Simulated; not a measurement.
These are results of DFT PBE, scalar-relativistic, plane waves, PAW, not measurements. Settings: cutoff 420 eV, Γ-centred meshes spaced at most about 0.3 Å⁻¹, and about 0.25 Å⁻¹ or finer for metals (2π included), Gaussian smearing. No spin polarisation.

These are static total energies at zero pressure.

Two relaxed structures of Zn₂SbO₃:

A. Space group P6/mmm (No. 191), hexagonal, a = 5.542 Å, c = 2.813 Å. Zn has 6 O at 2.13 Å, 2 Zn at 2.81 Å, 3 Zn at 3.20 Å and 3 Sb at 3.20 Å; around Sb lie 2 Sb at 2.81 Å, 12 O at 3.11 Å and 6 Zn at 3.20 Å; O has 4 Zn at 2.13 Å, 6 O at 2.77–2.81 Å and 4 Sb at 3.11 Å.

B. Space group P6/mmm (No. 191), hexagonal, a = 6.253 Å, c = 3.231 Å. Zn is surrounded by 3 O at 1.81 Å, 2 Zn at 3.23 Å, 3 Sb at 3.61 Å and 3 Zn at 3.61 Å; Sb is surrounded by 6 O at 3.13 Å, 2 Sb at 3.23 Å and 6 Zn at 3.61 Å; around O lie 2 Zn at 1.81 Å, 2 Sb at 3.13 Å and 6 O at 3.13–3.23 Å.

Task: Which is lower in energy, and by how much?

Result: A is lower, by 133 meV/atom. A has space group P6/mmm (No. 191), 12.5 Å³/atom and no gap on its mesh; B has space group P6/mmm (No. 191), 18.2 Å³/atom and no gap. The shortest distance is 2.13 Å (Zn–O) in A and 1.81 Å (Zn–O) in B. A holds Sb–Sb chains (shortest 2.81 Å); in B the shortest Sb–Sb distance is 3.23 Å, near bonding range too. The denser one is the lower, and pressure would at first widen the difference. Both come from invented guesses. The lowest form computed isn't among them: it has space group P-4m2 (No. 115), 14.4 Å³/atom and lies 187 meV/atom below the best shown.

Spin–orbit coupling, which can matter for Sb, is left out. In P6/mmm at 12.5 Å³/atom, P6/mmm at 18.2 Å³/atom an odd number of electrons in the primitive cell allows no gap without spin; a larger cell or a magnetic state could open one. Cells relaxed within their symmetry can be saddle points. Some candidate types were left out of the draw beforehand, so a known form may be missing.
